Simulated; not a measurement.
Input and output of a relaxation of cell and atoms on an ordered 8-atom cell of Ga2AsN on the wurtzite lattice (P3m1) (a plane-wave code, r2SCAN). The starting cell comes from a relaxation with PBE.

```yaml
crystal:
  lattice:
    - [3.6450454954, 0.0, 0.0]
    - [-1.8225227477, 3.156701997, 0.0]
    - [0.0, 0.0, 12.0371884036]
  atoms:
    - { symbol: "N", position: [0.6666666667, 0.3333333333, -0.0224777841] }
    - { symbol: As, position: [0.6666666667, 0.3333333333, 0.5176218162] }
    - { symbol: "N", position: [0.3333333333, 0.6666666667, 0.7714893111] }
    - { symbol: As, position: [0.3333333333, 0.6666666667, 0.2270513845] }
    - { symbol: Ga, position: [0.6666666667, 0.3333333333, 0.8145933759] }
    - { symbol: Ga, position: [0.6666666667, 0.3333333333, 0.3145877148] }
    - { symbol: Ga, position: [0.3333333333, 0.6666666667, 0.6076596016] }
    - { symbol: Ga, position: [0.3333333333, 0.6666666667, 0.01947458] }
kpoints:
  mp_grid: { grid: [12, 12, 2] }
hamiltonian:
  xc: r2scan
scf:
  occupations: { method: fermi_dirac, width: 0.02 }
relax:
  f_tol: 0.005
  cell: {}
```

In the abridged output below, numbers in square brackets stand for lines, or ends of lines, that were taken out.
```
Pseudopotential: N, paw, valence charge 5, recommended cutoff 500 eV (meta_gga)
Pseudopotential: As, paw, valence charge 15, recommended cutoff 500 eV (meta_gga)
Pseudopotential: Ga, paw, valence charge 13, recommended cutoff 500 eV (meta_gga)
Functional definition: r2SCAN
Crystal: 8 atoms, lattice volume = 138.504 Å³
Basis set: ecut = 500 eV, 3547 PW (Γ)
[1]
Symmetry: 6 space group operations
Space group: P3m1 (ITA 156)
[2]
relax step 1: F+E_penalty+E_count = -25661.23142510 eV  max|allowed force component| = 1.857e-1 eV/Å  Δτ_max = 0.0000 Å  P = -3.868 GPa  Ω = 138.504 Å³
--- Relaxed structure (5 steps of the walk, 5 accepted, 1 SCFs on fresh bases) ---
[3]
```

Q: Fill in the blanks. They hold the relaxed structure, the band count, the count of irreducible k points.

A:
```
[1]
Bands: 56, of which v1, the nominal top of the filled ones, is band 46 counted from 1 (45 counted from 0)
[2]
k-points: 38 of 288 (time reversal used)
[3]
  F+E_penalty+E_count = -25661.29741849 eV   max|allowed force component| = 4.369e-3 eV/Å
  cell:  # Å, volume = 133.2437 Å³
    - [3.598982, 0.000000, 0.000000]
    - [-1.799491, 3.116810, 0.000000]
    - [0.000000, 0.000000, 11.878371]
  atoms:
    - { symbol: N, position: [0.666667, 0.333333, -0.022256] }
    - { symbol: As, position: [0.666667, 0.333333, 0.517459] }
    - { symbol: N, position: [0.333333, 0.666667, 0.771549] }
    - { symbol: As, position: [0.333333, 0.666667, 0.227079] }
    - { symbol: Ga, position: [0.666667, 0.333333, 0.814601] }
    - { symbol: Ga, position: [0.666667, 0.333333, 0.314537] }
    - { symbol: Ga, position: [0.333333, 0.666667, 0.607171] }
    - { symbol: Ga, position: [0.333333, 0.666667, 0.019860] }
```
Only the leading digits can be foreseen; the rest is this run's record.

In 5 steps the volume changed by -3.8 %; between the first SCF and the last, each on a basis chosen for its cell, the energy fell by 8.2 meV an atom. At the end: the symmetry is P3m1 (No. 156, trigonal); a = 3.599 Å, c = 11.878 Å in the conventional setting, 16.66 Å³ an atom. N has 4 Ga at 1.94–2.14 Å; As has 4 Ga at 2.34–2.41 Å; N has 4 Ga at 1.95–2.14 Å; As has 4 Ga at 2.32–2.46 Å; Ga has 4 N at 1.94–2.14 Å; Ga has 4 As at 2.32–2.41 Å; Ga has 1 N at 1.95 Å and 3 As at 2.34 Å; Ga has 3 N at 2.14 Å and 1 As at 2.46 Å.

Run as `dft run input.yaml --threads 4 --pin off --max-ram 6451MiB --backend cpu --events-out ev --progress --plain --runs-dir out`.

Q: It ran on 4 threads of Arm Neoverse V2, on a shared host, load about 0.7 per core. About how long did it take, and how much host memory at the peak?

A: About 76 s, with a peak of 0.86 GiB.

Note: simulated data, non-magnetic, for a generated structure that need not be the stable one.
